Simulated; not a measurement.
Level of theory: DFT PBE, scalar-relativistic, plane waves, PAW. All cells share a 420 eV cutoff and Γ-centred k meshes spaced at most about 0.3 Å⁻¹ (about 0.25 or finer for metals, 2π included). No spin polarisation.

Each guess is relaxed in cell and atoms at zero pressure, on a coarse mesh first where it starts far from rest and then on a converged one. The steps can't lower the symmetry of the start, but it can rise. Energies are static (0 K, no zero-point motion).

Two unrelaxed guesses for CaHf3:

A.

```xyz
4
Lattice="4.2987 0.0000 0.0000 0.0000 4.2987 0.0000 0.0000 0.0000 4.2987" Properties=species:S:1:pos:R:3 pbc="T T T"
Ca    0.0000    0.0000    0.0000
Hf    0.0000    2.1494    2.1494
Hf    2.1494    0.0000    2.1494
Hf    2.1494    2.1494    0.0000
```

B.

```xyz
4
Lattice="0.0000 3.4309 3.4309 3.4309 0.0000 3.4309 3.4309 3.4309 0.0000" Properties=species:S:1:pos:R:3 pbc="T T T"
Ca    3.4309    3.4309    3.4309
Hf    1.7154    1.7154    1.7154
Hf    5.1463    5.1463    5.1463
Hf    0.0000    0.0000    0.0000
```

**Question.** Do they relax into the same structure? If not, which is lower?

**Answer.** No. A ends lower, by 119 meV/atom. A: Pm-3m at 19.9 Å³/atom → Pm-3m (Cu3Au (L1_2) type) at 24.5 Å³/atom; B: Fm-3m at 20.2 Å³/atom → Fm-3m (BiF3 (D0_3) type) at 24.4 Å³/atom. Counting all near atoms (those within 1.25 times the shortest distance at each site; a plus sign parts nearer from farther groups), the end of A has Ca 12, Hf 12 and the end of B has Ca 8+6, Hf 8+6. End of A. Conventional cell: a = 4.608 Å. Around Ca lie 12 Hf at 3.26 Å; Hf is surrounded by 4 Ca at 3.26 Å and 8 Hf at 3.26 Å. End of B. Conventional cell: a = 7.307 Å. Ca is surrounded by 8 Hf at 3.16 Å and 6 Hf at 3.65 Å; Hf on a site of symmetry -43m has 4 Ca at 3.16 Å, 4 Hf at 3.16 Å and 6 Hf at 3.65 Å; around Hf on a site of symmetry m-3m lie 8 Hf at 3.16 Å and 6 Ca at 3.65 Å.

Ends held by symmetry can be saddle points. Even the lowest of the cells shown lies +0.41 eV/atom against the elements. Spin–orbit coupling, which can matter for Hf, is left out. Some structure types and database cells were kept out of the candidates from the start, so a known form may be missing.
